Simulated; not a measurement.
Geometry optimisation: input, command and trajectory.

```yaml
crystal:
  lattice:
    - [-5.11532338, 5.11532338, 0.0]
    - [-5.11532338, 0.0, 5.11532338]
    - [0.0, 5.11532338, 5.11532338]
  atoms:
    - { symbol: B, position: [0.9974206858, 0.499659391, 0.0008336373] }
    - { symbol: B, position: [0.993601585, 0.002301424, 0.5023510007] }
    - { symbol: B, position: [0.4934058633, 0.5029892577, 0.0028272187] }
    - { symbol: B, position: [0.4991577717, 0.0005611827, 0.4967504665] }
    - { symbol: Al, position: [0.0023252822, 0.9971290491, 0.9992562358] }
    - { symbol: Al, position: [0.4988065472, 0.0009152749, 0.9969005136] }
    - { symbol: Al, position: [0.9939901304, 0.5053878625, 0.501278443] }
    - { symbol: Al, position: [0.5043851308, 0.5000437235, 0.4938763506] }
    - { symbol: As, position: [0.8756732588, 0.878505271, 0.3721843019] }
    - { symbol: As, position: [0.3736039322, 0.8708820051, 0.377090337] }
    - { symbol: As, position: [0.87761351, 0.3713172186, 0.3769725252] }
    - { symbol: As, position: [0.8716741229, 0.8687511323, 0.8818165696] }
    - { symbol: As, position: [0.3747199867, 0.3726408015, 0.3780555518] }
    - { symbol: As, position: [0.3746218002, 0.8743675609, 0.8742308269] }
    - { symbol: As, position: [0.8732764586, 0.3763776805, 0.8736633651] }
    - { symbol: As, position: [0.369127797, 0.3799017048, 0.876363113] }
  symmetry: { detect: false }
basis:
  ecutwfc: 420
kpoints:
  mp_grid: { grid: [2, 2, 2], shift: [0.5, 0.5, 0.5] }
hamiltonian:
  xc: pbe
scf:
  occupations: { method: gaussian, width: 0.1 }
  lower_state_search: "off"
output:
  forces: true
  stress: true
  eigenvalues: true
relax:
  adjacent_minimum: "off"
  f_tol: 0.04
  max_steps: 50
  cell: { stress_tol: 0.3 }
```

```bash
dft run input.yaml --threads 4 --pin off --max-ram 9216MiB --backend cpu --events-out ev --progress --plain --runs-dir out
```

These are results of an electronic-structure code, DFT PBE, scalar-relativistic, plane waves, PAW, not measurements.

Of 5 frames 5 are shown, positions in Å and forces in eV/Å; the SCF threshold varies from step to step. Steps run on the plane waves of an earlier cell, with a Pulay correction in the pressure. The basis is chosen afresh for the last frame, the zero of the energies, and at times for earlier ones too; energy and pressure can step there, also at an unchanged geometry. Where two frames share a geometry here, they differ by under 2 meV/atom and 0.3 GPa.

```xyz
16
Lattice="-5.1153 5.1153 0.0000 -5.1153 0.0000 5.1153 0.0000 5.1153 5.1153" Properties=species:S:1:pos:R:3:forces:R:3 pbc="T T T" step=1 free_energy_over_end_meV_per_atom=285.09 pressure_GPa=15.98
B    -7.6580    5.1064    2.5602    0.0608    0.1044   -0.0393
B    -5.0944    7.6523    2.5815   -0.0038    0.3907   -0.1729
B    -5.0969    2.5384    2.5874   -0.0445    0.1729   -0.1790
B    -2.5562    5.0944    2.5439    0.0599    0.1180    0.0351
Al   -5.1125    5.1234   10.2122   -0.1748   -0.5944    0.1809
Al   -2.5562    7.6510    5.1041    0.0260    0.0194    0.7695
Al   -7.6698    7.6488    5.1494   -0.3606    0.3068   -0.3957
Al   -5.1380    5.1064    5.0842    0.5505    0.6166    0.3677
As   -8.9732    6.3832    6.3977    0.1769   -0.0853    4.5057
As   -6.3659    3.8400    6.3838   -0.4913   -0.6978    4.3728
As   -6.3887    6.4176    3.8277   -0.0950   -0.0163   -4.3503
As   -8.9028    8.9697    8.9547   -0.3833    0.0082   -4.2668
As   -3.8230    3.8507    3.8401    0.3823   -0.4997   -4.1457
As   -6.3890    6.3883    8.9446   -0.1369    0.0018   -4.5335
As   -6.3924    8.9362    6.3944    0.5458    0.2511    4.2773
As   -3.8315    6.3711    6.4262   -0.1123   -0.0964    3.5741
16
Lattice="-5.2436 5.2390 -0.0928 -5.2339 -0.0831 5.0704 0.0868 5.2331 5.0741" Properties=species:S:1:pos:R:3:forces:R:3 pbc="T T T" step=2 free_energy_over_end_meV_per_atom=34.59 pressure_GPa=3.95
B    -7.8610    5.2060    2.4504    0.1206   -0.0467   -0.0477
B    -5.1964    7.8662    2.4569    0.0560   -0.0123   -0.1060
B    -5.2309    2.5752    2.5049    0.0289    0.0067   -0.1139
B    -2.5810    5.2317    2.4937    0.0481   -0.0133   -0.0658
Al   -5.1536    5.1572   10.1460   -0.0158   -0.1262    0.0509
Al   -2.5402    7.8444    5.0299    0.0385    0.0241    0.1630
Al   -7.8146    7.8103    5.0139   -0.0774    0.0698   -0.1880
Al   -5.2109    5.1890    5.0205    0.1587    0.1415    0.0959
As   -9.1300    6.4511    6.4397    0.0457    0.0216    0.2483
As   -6.4946    3.8378    6.4785   -0.1024   -0.0991    0.2038
As   -6.4993    6.5190    3.5307   -0.1046   -0.0239   -0.1122
As   -9.0625    9.0818    8.6068   -0.1516    0.0554   -0.1444
As   -3.8750    3.8801    3.5805    0.0380   -0.0598   -0.0319
As   -6.4538    6.4566    8.6446   -0.0699   -0.0054   -0.1552
As   -6.4528    9.1119    6.4478    0.0584    0.0980    0.1869
As   -3.8388    6.4884    6.4912   -0.0711   -0.0305    0.0163
16
Lattice="-5.1821 5.1814 -0.0585 -5.1945 -0.0709 5.3384 0.0746 5.1975 5.3422" Properties=species:S:1:pos:R:3:forces:R:3 pbc="T T T" step=3 free_energy_over_end_meV_per_atom=3.44 pressure_GPa=0.78
B    -7.7805    5.1531    2.6165    0.0711   -0.0380   -0.0065
B    -5.1431    7.7899    2.6199    0.0298   -0.0492   -0.0399
B    -5.1822    2.5544    2.6495   -0.0013   -0.0079   -0.0398
B    -2.5550    5.1860    2.6451    0.0211    0.0075   -0.0226
Al   -5.1180    5.1234   10.6887   -0.0105   -0.0208   -0.0031
Al   -2.5134    7.7772    5.3196    0.0024    0.0354    0.0252
Al   -7.7332    7.7388    5.3052   -0.0445    0.0341   -0.0854
Al   -5.1518    5.1449    5.3150    0.0346    0.0695    0.0069
As   -9.0448    6.4061    6.8303    0.0027    0.0319   -0.0536
As   -6.4496    3.8171    6.8548   -0.0410   -0.0108   -0.0687
As   -6.4380    6.4540    3.7393   -0.0211   -0.0498    0.1096
As   -8.9950    9.0093    9.0798   -0.0275    0.0123    0.1126
As   -3.8455    3.8500    3.7695    0.0302   -0.0359    0.1547
As   -6.4090    6.4151    9.1048   -0.0012   -0.0341    0.1106
As   -6.4010    9.0417    6.8376   -0.0117    0.0588   -0.0797
As   -3.8162    6.4491    6.8604   -0.0330   -0.0030   -0.1201
16
Lattice="-5.1668 5.1675 -0.0562 -5.1745 -0.0639 5.4306 0.0635 5.1748 5.4302" Properties=species:S:1:pos:R:3:forces:R:3 pbc="T T T" step=4 free_energy_over_end_meV_per_atom=1.10 pressure_GPa=-0.05
B    -7.7523    5.1357    2.6632    0.0078   -0.0060    0.0115
B    -5.1327    7.7558    2.6630    0.0026   -0.0086    0.0078
B    -5.1681    2.5509    2.6926    0.0006   -0.0037    0.0085
B    -2.5503    5.1697    2.6906    0.0067   -0.0001    0.0128
Al   -5.1070    5.1064   10.8696   -0.0018    0.0066    0.0053
Al   -2.5159    7.7532    5.4105   -0.0033    0.0090    0.0056
Al   -7.7168    7.7186    5.3841   -0.0063    0.0062    0.0026
Al   -5.1352    5.1353    5.4100   -0.0037    0.0053    0.0073
As   -9.0140    6.3955    6.9456    0.0010   -0.0016    0.0149
As   -6.4306    3.8116    6.9727    0.0010   -0.0007    0.0163
As   -6.4229    6.4264    3.8121    0.0001   -0.0032   -0.0292
As   -8.9778    8.9812    9.2432   -0.0038   -0.0016   -0.0281
As   -3.8389    3.8410    3.8418   -0.0029   -0.0011   -0.0325
As   -6.3955    6.3960    9.2712   -0.0005   -0.0019   -0.0310
As   -6.3939    9.0147    6.9465    0.0003    0.0000    0.0141
As   -3.8120    6.4306    6.9734    0.0022    0.0011    0.0144
16
Lattice="-5.1668 5.1675 -0.0562 -5.1745 -0.0639 5.4306 0.0635 5.1748 5.4302" Properties=species:S:1:pos:R:3:forces:R:3 pbc="T T T" step=5 free_energy_over_end_meV_per_atom=0.00 pressure_GPa=0.03
B    -7.7523    5.1357    2.6632    0.0077   -0.0059    0.0115
B    -5.1327    7.7558    2.6630    0.0025   -0.0084    0.0078
B    -5.1681    2.5509    2.6926    0.0005   -0.0036    0.0085
B    -2.5503    5.1697    2.6906    0.0066    0.0001    0.0129
Al   -5.1070    5.1064   10.8696   -0.0020    0.0068    0.0053
Al   -2.5159    7.7532    5.4105   -0.0034    0.0092    0.0056
Al   -7.7168    7.7186    5.3841   -0.0064    0.0064    0.0027
Al   -5.1352    5.1353    5.4100   -0.0039    0.0055    0.0073
As   -9.0140    6.3955    6.9456    0.0012   -0.0017    0.0150
As   -6.4306    3.8116    6.9727    0.0012   -0.0008    0.0163
As   -6.4229    6.4264    3.8121    0.0003   -0.0033   -0.0294
As   -8.9778    8.9812    9.2432   -0.0037   -0.0017   -0.0282
As   -3.8389    3.8410    3.8418   -0.0028   -0.0012   -0.0326
As   -6.3955    6.3960    9.2712   -0.0004   -0.0020   -0.0312
As   -6.3939    9.0147    6.9465    0.0005   -0.0001    0.0141
As   -3.8120    6.4306    6.9734    0.0023    0.0009    0.0144
```

It took 19 s on 4 threads of Intel(R) Xeon(R) Platinum 8259CL CPU @ 2.50GHz (Skylake/Cascade Lake), on a shared host, peak memory 0.87 GiB.

The k mesh is coarse.